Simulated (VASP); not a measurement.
# Si in VASP: how settings move the PBE single point

Aim: see what changed inputs do to the PBE single point of Si built on the diamond prototype, under -0.5 % equal strain in all directions.

Code: VASP 6.6.1. PAW datasets, plane waves. Computed at 0 K without zero-point motion; spin polarisation is off.

## 1. The structure to begin with

The cell comes from an earlier relaxation with r2SCAN in another program.

Space group Fd-3m (No. 227), cubic; a = 5.417 Å in the conventional setting, 19.87 Å³ an atom. Si has 4 Si at 2.35 Å.

As a file:

```xyz
2
Lattice="0.0000 2.7085 2.7085 2.7085 0.0000 2.7085 2.7085 2.7085 0.0000" Properties=species:S:1:pos:R:3 pbc="T T T"
Si    0.0000    0.0000    0.0000
Si    1.3543    1.3543    1.3543
```

## 2. Reference

File INCAR:

```
ENCUT = 520.000000
SIGMA = 0.020000
EDIFF = 1.00e-07
GGA = PE
PREC = Accurate
IBRION = -1
ISIF = 2
ISMEAR = -1
NBANDS = 11
NELM = 120
NSW = 0
LASPH = .TRUE.
LCHARG = .FALSE.
LWAVE = .FALSE.
LREAL = .FALSE.
```

File KPOINTS:

```
KPOINTS created by Atomic Simulation Environment
0
Gamma
8 8 8
0 0 0
```

File POSCAR:

```
Si
 1.0000000000000000
     0.0000000000000000    2.7085083012000002    2.7085083012000002
     2.7085083012000002    0.0000000000000000    2.7085083012000002
     2.7085083012000002    2.7085083012000002    0.0000000000000000
 Si
   2
Cartesian
  0.0000000000000000  0.0000000000000000  0.0000000000000000
  1.3542541506000001  1.3542541506000001  1.3542541506000001
```

A file KPOINTS_OPT adds named points for the levels; it doesn't enter the self-consistent loop.

Potentials: the recommended PBE PAW datasets, 8 valence electrons.

Run with:

```console
> mpirun -np 1 vasp_std
```

## 3. Variant 1

INCAR, as its differences from that of step 2:

```diff
@@ -8,3 +8,2 @@
 ISMEAR = -1
-NBANDS = 11
 NELM = 120
@@ -15 +14,2 @@
 LREAL = .FALSE.
+NBANDS = 8
```

KPOINTS is that of step 2.

POSCAR is that of step 2.

## 4. Variant 2

File INCAR:

```
ENCUT = 520.000000
SIGMA = 0.020000
EDIFF = 1.00e-07
PREC = Accurate
IBRION = -1
ISIF = 2
ISMEAR = -1
NBANDS = 11
NSW = 0
LASPH = .TRUE.
LCHARG = .FALSE.
LWAVE = .FALSE.
LREAL = .FALSE.
NELM = 100
GGA = QQ
```

KPOINTS is that of step 2.

POSCAR is that of step 2.

Before running it: what results should come out? Wanted: for each run, changed; ending; energy change; pressure; electronic steps; usable.

**Answer**, as computed:

| run | changed | ending | energy change (meV/atom) | pressure (GPa) | gap on the mesh (eV; negative: overlap) | electronic steps | time | usable |
| --- | --- | --- | --- | --- | --- | --- | --- | --- |
| ref. | – | converged | 0 | 2.7 | 0.60 | 13 | 14 s | yes |
| 1 | NBANDS = 8 | converged | 0.0 | 2.7 | 0.60 | 13 | 9.4 s | yes |
| 2 | GGA = QQ | refused | – | – | – | – | 0.8 s | no |

Of 2 altered inputs, 1 gave no result, 1 gave usable results.
